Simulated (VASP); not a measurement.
Input of a VASP 6.6.1 run:

File INCAR:

```
SYSTEM = MgS
PREC = Accurate ; ENCUT = 700
EDIFF = 1E-6 ; ISMEAR = 0
SIGMA = 0.03 ; LREAL = .False.
LASPH = .True. ; NELM = 100
ALGO = Normal ; ISIF = 2
LWAVE = .False. ; LCHARG = .True.
LDIPOL = .True. ; IDIPOL = 3
DIPOL = 0.5 0.5 0.500 ; GGA = PE
LVHAR = .True. ; LVACPOTAV = .True.
KPAR = 4
```

KPOINTS

```
regular mesh
0
Gamma
  7 5 1
  0 0 0
```

POSCAR

```
MgS                                     
1.0
    3.6935015700      0.0000000000      0.0000000000
    0.0000000000      5.2234000000      0.0000000000
    0.0000000000      0.0000000000     21.3870349400
  Mg              S             
     5     5
Direct
     1.0000000000000000    0.0000000000000000    0.3382558167189449
     0.5000000000000000    0.5000000000000000    0.4069064774930230
     0.0000000000000000    0.0000000000000000    0.5000000000000000
     0.5000000000000000    0.5000000000000000    0.5930888225069718
     0.0000000000000000    0.0000000000000000    0.6617441832810549
     1.0000000000000000    0.5000000000000000    0.3249145901358480
     0.5000000000000000    0.0000000000000000    0.4140159767573606
     0.0000000000000000    0.5000000000000000    0.5000000000000000
     0.5000000000000000    0.0000000000000000    0.5859793232426340
     0.0000000000000000    0.5000000000000000    0.6750854098641522
```

Potentials or basis: VASP PAW PBE potentials, release 64 (Mg, S).

The run is started by

```console
$ cat potpaw_PBE.64/Mg/POTCAR potpaw_PBE.64/S/POTCAR > POTCAR
$ mpirun -np 4 vasp_std > vasp.out
```

**Question.** What does it give for the ionisation potential of the upper face?

**Answer.** 4.99 eV.

**Question.** What does it give for the largest force?

**Answer.** 0.010 eV/Å.

**Question.** Estimate the band gap on the k mesh.

**Answer.** 1.42 eV, direct.

Forces on the atoms (eV/Å):
```
Mg   0.000  0.000  0.002
Mg   0.000  0.000  0.008
Mg   0.000  0.000  0.000
Mg   0.000  0.000 -0.008
Mg   0.000  0.000 -0.002
S    0.000  0.000  0.010
S    0.000  0.000 -0.001
S    0.000  0.000  0.000
S    0.000  0.000  0.001
S    0.000  0.000 -0.010
```

PBE gaps usually lie below the measured ones, often by a third to a half.

Time and hardware: the VASP run behind this took 97 s of wall time on 4 MPI ranks of Intel Xeon Platinum 8488C (Sapphire Rapids). The host was shared with other jobs, which can slow a run.
